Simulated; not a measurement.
## Forms of CaGe2N3: one energy to predict

Method: DFT PBE, scalar-relativistic, plane waves, PAW. All cells share a 420 eV cutoff and Γ-centred k meshes spaced at most about 0.3 Å⁻¹ (about 0.25 or finer for metals, 2π included). No spin polarisation.

Temperature and zero-point effects are left out. Rows are sorted by volume; energies count from the lowest form computed. Coordination counts N atoms around Ca and Ge (those within 1.25 times the shortest such distance or 1.15 times the sum of covalent radii, 1.27 where that leaves under three; a plus sign parts nearer from farther groups; the shortest distance is added where it exceeds 1.18 times the sum of covalent radii). The table shows 5 of 7 forms computed.

| row | form | source | atoms | coordination | V (Å³/atom) | gap on mesh (eV) | ΔE (meV/atom) |
| --- | --- | --- | --- | --- | --- | --- | --- |
| 1 | P-3m1 | invented | 6 | Ca 6, Ge 6 | 11.5 | 0 | 0 |
| 2 | P6/mmm | invented | 6 | Ca 12 from 3.1 Å, Ge 6 | 12.1 | 0 | 546 |
| 3 | Cmmm | invented | 6 | Ca 2+4, Ge 4 | 14.8 | 0 | ? |
| 4 | C2/m | invented | 6 | Ca 4, Ge 2+2 | 15.6 | 0 | 305 |
| 5 | P-3m1 | invented | 6 | Ca 12 from 3.5 Å, Ge 3 | 18.3 | 0 | 520 |

The cell of row 3:

Space group Cmmm (No. 65). a = 5.291 Å, b = 11.038 Å, c = 3.041 Å, α = 90.00°, β = 90.00°, γ = 90.00°
| atom | site | symmetry | x | y | z |
| --- | --- | --- | --- | --- | --- |
| Ca | 2b | mmm | 0.5000 | 0.0000 | 0.0000 |
| Ge | 4f | ..2/m | 0.2500 | 0.2500 | 0.5000 |
| N | 4i | m2m | 0.5000 | 0.2079 | 0.0000 |
| N | 2d | mmm | 0.0000 | 0.0000 | 0.5000 |

Task: Estimate the missing energy, and say where the row ranks.

Result: 0.85 eV/atom, which puts it above row 2, the highest in the table. Counting N atoms around Ca and Ge, row 3 has Ca 2+4, Ge 4 and the lowest form (row 1) has Ca 6, Ge 6.

An observed structure of this formula, if there is one, may be missing.

In P-3m1 at 11.5 Å³/atom, C2/m, P-3m1 at 18.3 Å³/atom, P6/mmm, Cmmm an odd number of electrons in the primitive cell allows no gap without spin; a larger cell or a magnetic state could open one. A magnetic state wasn't ruled out in cells without spin, among them P-3m1 at 11.5 Å³/atom, C2/m, P-3m1 at 18.3 Å³/atom, P6/mmm, Cmmm. Cells relaxed within their symmetry can be saddle points. Some types were kept out of the candidates beforehand, so the set may lack a known form.
